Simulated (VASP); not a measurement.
Set up this calculation in VASP 6.6.1, as the native input.

| Item | Value |
| --- | --- |
| Task | relaxation of cell and atoms |
| Functional | PBE |
| Dispersion | D3(BJ) |
| Potentials or basis | VASP PAW PBE potentials, release 64 (Ge_d, Se) |
| Cutoff | 600 eV |
| k mesh | 9 × 9 × 8 |
| Occupations | gaussian, width 0.03 eV |
| Spin | no spin polarisation |
| Further INCAR settings | ALGO = Normal; EDIFF = 1e-06; IBRION = 2; EDIFFG = -0.01; NSW = 90; ISIF = 3 |

The structure of GeSe lies in POSCAR:

```
GeSe
1.0
    1.9350000000      1.1171727700      3.3366666700
   -1.9350000000      1.1171727700      3.3366666700
    0.0000000000     -2.2343455400      3.3366666700
Ge Se
1 1
Direct
    0.0077768100      0.0077768100      0.0077768100
    0.4712231900      0.4712231900      0.4712231900
```

The cell was built by a generator and needn't be a form met in nature.

One way to write it, as run:

INCAR

```
PREC = Accurate
ENCUT = 600
EDIFF = 1E-6
ISMEAR = 0
SIGMA = 0.03
LREAL = F
LASPH = T
NELM = 80
ALGO = Normal
ISIF = 3
LWAVE = F
LCHARG = F
GGA = PE
IVDW = 12
IBRION = 2
NSW = 90
EDIFFG = -0.01
```

KPOINTS

```
regular mesh
0
Gamma
  9 9 8
```

Potentials or basis: VASP PAW PBE potentials, release 64 (Ge_d, Se).

Run with:

```console
$ cat potpaw_PBE.64/Ge_d/POTCAR potpaw_PBE.64/Se/POTCAR > POTCAR
$ mpirun -np 1 vasp_std > vasp.out
```

Results of the run:

| Item | Value |
| --- | --- |
| Relaxed volume | 24.09 Å³/atom |
| Relaxed cell | a = 4.207 Å, b = 4.207 Å, c = 4.207 Å, α = 56.32°, β = 56.32°, γ = 56.32° |
| Space group after relaxing (to 0.05 Å) | R3m (No. 160) |
| Energy gained by relaxing | 26.2 meV/atom |
| Ionic steps | 27 |
| Pressure after relaxing | 0.0 GPa |
| Largest force after relaxing | 0.009 eV/Å |
| Dispersion energy per atom | -0.345 eV |

Run time: 7.9 min on 1 thread of Intel(R) Xeon(R) 6975P-C (Granite Rapids) (shared host), peak memory 0.32 GiB.
